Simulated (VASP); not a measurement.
The system is CoP.

```
Co P
1.0
     2.73911    0.00000    0.00000
     0.00000    2.73911    0.00000
     0.00000    0.00000    2.96042
Co P
1 1
Direct
  0.00000 0.00000 0.00000
  0.50000 0.50000 0.50000
```

The cell was built by a generator and needn't be a form met in nature.

```yaml
Program: VASP 6.6.1
Task: relaxation of cell and atoms
Functional: SCAN
Potentials_or_basis: VASP PAW PBE potentials, release 64 (Co, P)
Cutoff: 600 eV
k_mesh: 10 × 10 × 9
Occupations: gaussian, width 0.05 eV
Spin: collinear spin, ferromagnetic start
Starting_moments: "[2.0, 0.0] μB"
```

At the start: pressure -0.0 GPa; volume 11.11 Å³/atom.

**Question.** Where does the relaxation end?

**Answer.** Over 15 steps the energy falls by 9.7 meV/atom and the volume is 10.81 Å³/atom (-2.6 %); space group P4/mmm (No. 123, to 0.05 Å); moment 0.88 μB per cell.

The path:
| step | energy change (eV) | largest force (eV/Å) | pressure (GPa) | volume (Å³) |
| --- | --- | --- | --- | --- |
| 1 | 0.0000 | 0.0000 | -0.04 | 22.21 |
| 2 | -0.0006 | 0.0000 | -0.53 | 22.20 |
| 3 | -0.0031 | 0.0000 | -1.51 | 22.17 |
| 4 | -0.0118 | 0.0000 | -3.87 | 22.11 |
| 5 | 0.0056 | 0.0000 | -3.48 | 21.95 |
| 6 | -0.0123 | 0.0000 | -3.93 | 22.09 |
| 7 | -0.0124 | 0.0000 | -3.92 | 22.09 |
| 8 | -0.0125 | 0.0000 | -3.88 | 22.08 |
| 9 | -0.0127 | 0.0000 | -3.81 | 22.07 |
| 10 | -0.0129 | 0.0000 | -3.64 | 22.03 |
| 11 | -0.0131 | 0.0000 | -3.57 | 22.03 |
| 12 | -0.0138 | 0.0000 | -3.34 | 22.00 |
| 13 | -0.0151 | 0.0000 | -2.88 | 21.94 |
| 14 | -0.0173 | 0.0000 | -1.94 | 21.84 |
| 15 | -0.0193 | 0.0000 | 0.04 | 21.63 |

Final structure:
```xyz
2
Lattice="2.6663 0.0000 0.0000 0.0000 2.6663 0.0000 0.0000 0.0000 3.0418" Properties=species:S:1:pos:R:3 pbc="T T T"
Co    2.6663    0.0000    0.0000
P     1.3332    1.3332    1.5209
```

Caveat: the PAW data sets were made with another functional, which shifts forces and pressure a little; a cell with one magnetic atom can't hold antiferromagnetic order, which such compounds often take.

Cost: the SCAN cell relaxation behind this (2 atoms in its input) needed 22 min (wall time) on one MPI rank of Intel Xeon 6975P-C (Granite Rapids). Launch command: `mpirun -np 1 vasp_std > vasp.out`. The host was shared, so the time is rough.
